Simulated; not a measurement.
The elements of this relaxed trial crystal are hidden behind letters.

```
lattice vectors (Å)
  -1.7345    1.7345    8.4762
   1.7345   -1.7345    8.4762
   1.7345    1.7345   -8.4762
fractional positions
X 0.1910 0.1910 0.0000
X 0.5838 0.5838 0.0000
X 0.4162 0.4162 0.0000
X 0.8090 0.8090 0.0000
Z 0.0000 0.0000 0.0000
```

Theory: DFT PBE, scalar-relativistic, plane waves, PAW. The final run on the 5-atom cell used 420 eV, a Γ-centred 12×12×12 mesh, 0.10 eV smearing and no spin polarisation.

```
Space group                                 : I4/mmm (No. 139)
Conventional cell                           : a = 3.469 Å, c = 16.952 Å
Volume per atom                             : 20.40 Å³
Density                                     : 12.08 g/cm³
Formation energy                            : −0.21 eV/atom
Gap on the 12×12×12 mesh of the 5-atom cell : 0 eV (a metal)
```

Energies are uncorrected and count from the elements' standard states at the same level.

Question: X is a d-block element of period 6 and Z is a p-block element of period 3. Which elements are they?

Answer: X = Hf, Z = Si, so the formula is Hf4Si. Density times volume gives a mean mass of 12.08 × 20.40/1.6605 = 148.4 u per atom, and this set has 148.4 u. Among the elements that the hints allow, noble gases aside, only these give it. Hf on its first site has 8 Hf at 3.05–3.17 Å, 1 Si at 3.24 Å, 4 Hf at 3.47 Å and 1 Hf at 3.82 Å; Hf on its second site has 4 Si at 2.83 Å, 1 Hf at 2.84 Å, 4 Hf at 3.05 Å, 4 Hf at 3.47 Å and 1 Hf at 3.82 Å; around Si lie 8 Hf at 2.83 Å, 2 Hf at 3.24 Å and 4 Si at 3.47 Å.

Spin–orbit coupling, which can matter for Hf, is left out. Symmetry constrained the relaxation, so the result can be a saddle point. Another cell of the same search, in P4/nbm, lies 18 meV/atom lower, so this cell isn't the stable form at this level.

Cost: 3 of the runs behind this (PBE cell relaxation; inputs of 5 to 10 atoms) took 26 s to 1.7 min of wall time each, on one thread of AMD EPYC 9R45 (Zen 5). Launch command: `dft run input.yaml --threads 1 --pin off --max-ram 2560MiB --backend cpu --events-out ev --progress --plain --runs-dir out`. The hosts were shared with other jobs. The program was a development build.
